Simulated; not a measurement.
Polymorphs of ZrIn₂Se₃

Method: DFT PBE, scalar-relativistic, plane waves, PAW. All cells share a 420 eV cutoff and Γ-centred k meshes spaced at most about 0.3 Å⁻¹ (about 0.25 or finer for metals, 2π included). Spin is collinear in cells that carry moments; the others ran without spin or lost their moments.

The zero of energy is the elements' standard structures at the same level; no fitted shifts are applied.

All energies are static (0 K, no zero-point motion). Larger cells and other orderings weren't all tried, so the list isn't exhaustive. The reference form of Se is held partly by dispersion forces, which this level lacks. Another magnetic order may lie lower.

Invented guesses were relaxed alike, and ends that match in structure, energy and magnetic state were merged. ΔE counts from the first row. Coordination counts Se atoms around In and Zr (those within 1.25 times the shortest such distance or 1.15 times the sum of covalent radii, 1.27 where that leaves under three; a plus sign parts nearer from farther groups; the shortest distance is added where it exceeds 1.18 times the sum of covalent radii). The ends were matched against large subsets of the Crystallography Open Database and the Materials Project, so a missing match doesn't prove that a structure is unreported.

```
#            reached from  type and space group  atoms  Å³/atom            coordination  ΔE (meV/atom)  gap on mesh (eV)           moments  in databases
1  MgSc3Ru2 type (P4/mmm)      P4/mmm (No. 123)      6     23.1            Zr 8, In 4+4              0              0.00              none      no match
2   Hf2SiAs3 type (P-4m2)       P-4m2 (No. 115)      6     23.6            Zr 4, In 5+2            205              0.00              none      no match
3   Li3MnAs2 type (P-4m2)       P-4m2 (No. 115)      6     26.5   Zr 4, In 6 from 3.2 Å            437              0.00              none      no match
4   PrB2Ir3 type (P6/mmm)      P6/mmm (No. 191)      6     27.9  Zr 12 from 4.1 Å, In 6            919              0.00  parallel, 1.5 μB      no match
```

The lowest: Space group P4/mmm (No. 123), tetragonal, a = 3.517 Å, c = 11.223 Å. Zr has 8 Se at 2.91 Å, 4 Zr at 3.52 Å and 2 In at 3.81 Å; around In lie 4 Se at 3.07 Å, 4 Se at 3.38 Å, 5 In at 3.52–3.60 Å and 1 Zr at 3.81 Å; Se on a site of symmetry 4/mmm is surrounded by 8 In at 3.07 Å and 4 Se at 3.52 Å; around Se on a site of symmetry 4mm lie 4 Zr at 2.91 Å, 1 Se at 3.04 Å, 4 In at 3.38 Å and 4 Se at 3.52 Å. Its energy over the elements is −0.62 eV/atom. Whether it is stable depends on the other phases of the system, which aren't compared here. An observed structure of this formula, if there is one, may be missing.

```cif
data_structure
_symmetry_space_group_name_H-M 'P 1'
_symmetry_Int_Tables_number 1
_cell_length_a 3.5167
_cell_length_b 3.5167
_cell_length_c 11.2234
_cell_angle_alpha 90.000
_cell_angle_beta 90.000
_cell_angle_gamma 90.000
_cell_volume 138.80
loop_
_atom_site_label
_atom_site_type_symbol
_atom_site_fract_x
_atom_site_fract_y
_atom_site_fract_z
_atom_site_occupancy
Zr1 Zr 0.50000 0.50000 0.50000 1
In1 In 0.50000 0.50000 0.83942 1
In2 In 0.50000 0.50000 0.16058 1
Se1 Se 0.00000 0.00000 0.00000 1
Se2 Se 0.00000 0.00000 0.63529 1
Se3 Se 0.00000 0.00000 0.36471 1
```

The second: Space group P-4m2 (No. 115), tetragonal, a = 3.917 Å, c = 9.210 Å. Around Zr lie 4 Se at 2.77 Å and 4 In at 3.40 Å; around In lie 4 Se at 2.83 Å, 1 Se at 3.07 Å, 2 Se at 3.40 Å and 2 Zr at 3.40 Å; Se on a site of symmetry 2mm has 4 In at 2.83 Å and 1 In at 3.07 Å; Se on a site of symmetry -4m2 is surrounded by 4 Zr at 2.77 Å and 4 In at 3.40 Å. Counting Se atoms around In and Zr, the first has Zr 8, In 4+4 and the second has Zr 4, In 5+2. Cells relaxed within their symmetry can be saddle points. Some candidate types were left out of the draw beforehand, so a known form may be missing.
